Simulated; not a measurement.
**A strain series on ZnF2 (fluorite): uniaxial along x, other directions held**

Fluorite ZnF2, relaxed with r2SCAN, then strained (uniaxial along x, other directions held; changes of length per length, axes as in the cell below) with the atoms relaxed again within the symmetry that is left. The symmetry is Fm-3m (No. 225, cubic); conventional cell a = 4.985 Å, 10.33 Å³ an atom. Zn has 8 F at 2.16 Å; F has 4 Zn at 2.16 Å. No spin polarisation. The prototype was imposed, so other structures may be more stable.

```
Zn F
1.0
     0.00000    2.49265    2.49265
     2.49265    0.00000    2.49265
     2.49265    2.49265    0.00000
Zn F
1 2
Direct
  0.00000 0.00000 0.00000
  0.25000 0.25000 0.25000
  0.75000 0.75000 0.75000
```

Gaps are the least over each mesh (PBE 8×8×8, r2SCAN 8×8×8 when unstrained) and the special points, which keep their unstrained names; stress is the change from the unstrained cell, compression positive.

```
strain (%)  gap, PBE (eV)  gap, r2SCAN (eV)  edges, r2SCAN  stress along the strain, r2SCAN (GPa)  energy rise, r2SCAN (meV/atom)
       0.0          3.559             4.298          W → Γ                                   0.00                             0.0
     +3.16          3.351             4.087          W → Γ                                  -8.43                             8.8
      +5.0          3.218             3.950          W → Γ                                 -12.72                            21.3
```

**Question.** Estimate the row for a strain of +1.59 %.

**Answer.**
```
strain (%)  gap, PBE (eV)  gap, r2SCAN (eV)  edges, r2SCAN  stress along the strain, r2SCAN (GPa)  energy rise, r2SCAN (meV/atom)
     +1.59          3.458             4.196          W → Γ                                  -4.42                             2.3
```

Wall-clock times with 3 atoms in the input: PBE single point (4 runs), 0.59 to 1.4 s each; r2SCAN single point (4 runs), 1.5 to 3.2 s each. They ran on 4 threads of Arm Neoverse N1 (where recorded). Launch command of the longest: `dft run input.yaml --threads 4 --pin off --max-ram 4608MiB --backend cpu --events-out ev --progress --plain --runs-dir out`. Each time covers all that its run computed. Some hosts were shared with other jobs. The program was a development build.
